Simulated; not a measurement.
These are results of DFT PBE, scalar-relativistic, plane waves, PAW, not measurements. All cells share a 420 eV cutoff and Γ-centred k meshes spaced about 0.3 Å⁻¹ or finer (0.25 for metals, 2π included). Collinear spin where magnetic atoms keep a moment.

Relaxed structures of Ti2SeS, with energies over the first row. Coordination counts S or Se atoms around Ti (for each partner element, those within 1.25 times its shortest distance or 1.15 times the sum of covalent radii, where it is the nearest in units of that sum or under 1.3).

| # | form | sites | V (Å³/atom) | coordination | ΔE (meV/atom) | moments |
| --- | --- | --- | --- | --- | --- | --- |
| 1 | Pmn2_1 | Ti 2a, 2a; Se 2a; S 2a | 16.4 | Ti 6 | 0 | no moments |
| 2 | P6_3/mmc | Ti 4f; Se 2d; S 2a | 16.5 | Ti 6 | 49 | no moments |
| 3 | R-3m | Ti 6c; Se 3b; S 3a | 16.7 | Ti 6 | 115 | no moments |

A further structure, relaxed alike (no moments):

```
Ti Se S
1.0
     3.34218    0.00000    0.00000
    -1.67109    2.89441    0.00000
     0.00000    0.00000    6.62700
Ti Se S
2 1 1
Cartesian
  1.6711 0.9648 1.5772
  1.6711 0.9648 5.0498
  0.0000 0.0000 3.3135
  0.0000 0.0000 0.0000
```

Task: Where does it fall in the ranking, and at what energy?

Result: It is the lowest, 45 meV/atom below row 1, with space group P-6m2 (No. 187) and 16.0 Å³/atom. Counting S or Se atoms around Ti, this cell and row 1 both have Ti 6. Ti is surrounded by 3 S at 2.49 Å and 3 Se at 2.60 Å; Se is surrounded by 6 Ti at 2.60 Å; around S lie 6 Ti at 2.49 Å.

Trial moments fell under 0.15 μB along the way in P-6m2, Pmn2_1, P6_3/mmc and R-3m; another start might hold them. With atoms moved at random, row 2 and the further cell came back. Row 1 and row 3 had no clear such test and can be saddle points. Some candidate types were left out of the draw beforehand, so a known form may be missing.

Wall times, where recorded: PBE cell relaxation (8 runs, 4 to 8 atoms), 49 s to 9 min each on one thread; PBE phonon run, 11 min on 3 threads. They ran on Intel Xeon at 2.5 GHz (Skylake/Cascade Lake). Launch command of the longest: `dft run input.yaml --threads 3 --pin off --max-ram 7680MiB --backend cpu --events-out ev --progress --plain --runs-dir out`. The times give a sense of scale, and aren't a controlled comparison. The hosts were shared, and the program was a development build.
